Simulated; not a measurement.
All numbers below come from DFT PBE, scalar-relativistic, plane waves, PAW. Plane waves to 420 eV, a 12×12×4 mesh through Γ for the 6-atom cell and 0.02 eV Gaussian smearing; no spin polarisation.

Energies over the elements count from the elements' standard structures at the same level (N₂ as a molecule), with no fitted energy shifts.

Task: Find a candidate trigonal semiconductor made of Al, N and Y, with a gap near 2.1 eV, a formation energy near −1.15 eV/atom and a density near 3.92 g/cm³, in a cell of 6 atoms.

Result: YAl₂N₃, space group P3m1 (No. 156). Y is surrounded by 3 N at 2.15 Å and 1 N at 2.34 Å; around Al on its first site lie 4 N at 1.90–1.99 Å; Al on its second site is surrounded by 4 N at 1.91–2.00 Å; N on its first site is surrounded by 1 Al at 1.90 Å and 3 Y at 2.15 Å; 2 more sites not described.

```yaml
crystal:
  lattice:
    - [3.29617, 0.00000, 0.00000]
    - [-1.64808, 2.85456, 0.00000]
    - [0.00000, 0.00000, 8.32024]
  atoms:
    - { symbol: Y, position: [0.00000, 0.00000, 0.00021] }
    - { symbol: Al, position: [0.33333, 0.66667, 0.65250] }
    - { symbol: Al, position: [0.66667, 0.33333, 0.35308] }
    - { symbol: N, position: [0.33333, 0.66667, 0.88029] }
    - { symbol: N, position: [0.66667, 0.33333, 0.58285] }
    - { symbol: N, position: [0.00000, 0.00000, 0.28106] }
```

| Item | Value |
| --- | --- |
| Volume per atom | 13.05 Å³ |
| Density | 3.92 g/cm³ |
| Formation energy | −1.151 eV/atom |
| Gap on the 12×12×4 mesh of the 6-atom cell | 2.11 eV |

The cell was found from a structure generator's guess, not taken from experiment. The answer needn't be unique; the calculation gave this one.

Kohn–Sham gaps at this level usually fall short of measured ones. Symmetry constrained the relaxation, so the result can be a saddle point. Another cell of YAl2N3 relaxed alike, in P6_3mc, lies 39 meV/atom lower, so this cell isn't the stable form at this level.

Wall-clock times, where recorded: PBE single point (6 atoms), 2.2 s; PBE cell relaxation (3 runs, 6 to 12 atoms), 14 to 73 s each. They ran on one thread of AMD EPYC 7R43 (Zen 3). Launch command: `dft run input.yaml --threads 1 --pin off --max-ram 2560MiB --backend cpu --events-out ev --progress --plain --runs-dir out`. This isn't a like-for-like benchmark. The hosts were shared, so the times are rough. The program was a development build.
